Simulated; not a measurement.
Wanted: the native input for a run.

- Task: phonons
- Functional: PBE
- Potentials or basis: built-in PAW
- Cutoff: 420 eV (not typed: the program's choice for these potentials)
- k mesh: 7 × 7 × 5
- Occupations: fermi-dirac, width 0.05 eV
- Spin: no spin polarisation

MgSe:

```
Mg Se
1.0
     3.05410    0.00000    0.00000
     0.00000    3.11211    0.00000
     0.00000    0.00000    4.87711
Mg Se
1 1
Direct
  0.00000 0.00000 0.00000
  0.00000 0.50000 0.50000
```

The cell was built by a generator and needn't be a form met in nature.

One way to write it, as run:

input.yaml

```yaml
crystal:
  lattice:
    - [3.05410226, 0.0, 0.0]
    - [0.0, 3.1121116, 0.0]
    - [0.0, 0.0, 4.87711312]
  atoms:
    - { symbol: Mg, position: [0.0, 0.0, 0.0] }
    - { symbol: Se, position: [0.0, 0.5, 0.5] }
hamiltonian:
  xc: pbe
  pseudopotentials: { kind: paw }
kpoints:
  mp_grid: { grid: [7, 7, 5] }
scf:
  occupations: { method: fermi_dirac, width: 0.05 }
phonons:
  method: dfpt
```

Potentials or basis: built-in PAW.

The run is started by

```sh
$ dft run input.yaml --threads 2 --pin off --max-ram 5632MiB --backend cpu --events-out ev --progress --plain --runs-dir out
```

It gave:

The band gap on the k mesh is none (metal or under the smearing width). The highest phonon frequency at Γ is 129 cm⁻¹.

Run time: 9.6 s on 2 threads of Arm Neoverse V2, with other jobs on the host, peak memory 0.42 GiB.
